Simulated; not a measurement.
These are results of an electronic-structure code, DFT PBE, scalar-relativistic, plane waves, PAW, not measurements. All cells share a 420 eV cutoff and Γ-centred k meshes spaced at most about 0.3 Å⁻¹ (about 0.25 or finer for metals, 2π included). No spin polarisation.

All energies are static (0 K, no zero-point motion).

Compare these two cells of La₄HfO, each relaxed at this level.

A.

```
La Hf O
1.0
     3.32676    0.00000    0.00000
     0.00000    6.91316    0.00000
     0.00000    0.00000    8.17563
La Hf O
4 1 1
Direct
  0.50000 0.00000 0.78475
  0.50000 0.50000 0.19212
  0.50000 0.50000 0.80788
  0.50000 0.00000 0.21525
  0.00000 0.50000 0.50000
  0.00000 0.00000 0.00000
```

B.

```
La Hf O
1.0
     4.93391    0.00000    0.00000
     0.00000    4.93391    0.00000
     0.00000    0.00000    7.05830
La Hf O
4 1 1
Direct
  0.50000 0.00000 0.72227
  0.00000 0.50000 0.27773
  0.50000 0.00000 0.27773
  0.00000 0.50000 0.72227
  0.00000 0.00000 0.00000
  0.50000 0.50000 0.50000
```

Task: Which is lower in energy, and by how much?

Result: A is lower, by 126 meV/atom. A has space group Pmmm (No. 47), 31.3 Å³/atom and no gap on its mesh; B has space group P4/mmm (No. 123), 28.6 Å³/atom and no gap. Counting Hf or La atoms around O (for each partner element, those within 1.25 times its shortest distance or 1.15 times the sum of covalent radii, where it is the nearest in units of that sum or under 1.3), A has O 4 and B has O 8. The lower one is the more open, so pressure narrows the difference. In A, La on its first site is surrounded by 2 O at 2.42 Å and 5 La at 3.33–3.52 Å; around Hf lie 4 La at 3.02 Å and 2 Hf at 3.33 Å; around O lie 4 La at 2.42 Å; 1 more site not described. In B, around La lie 2 O at 2.92 Å, 1 La at 3.14 Å, 2 Hf at 3.15 Å, 4 La at 3.49 Å and 1 La at 3.92 Å; around Hf lie 8 La at 3.15 Å; around O lie 8 La at 2.92 Å. Both come from invented guesses. The lowest form computed isn't among them: it has space group P4/mmm (No. 123), 26.9 Å³/atom and lies 230 meV/atom below the best shown.

These runs have no spin–orbit coupling, which can matter for Hf. Cells relaxed within their symmetry can be saddle points. Some candidate types were left out of the draw beforehand, so a known form may be missing.
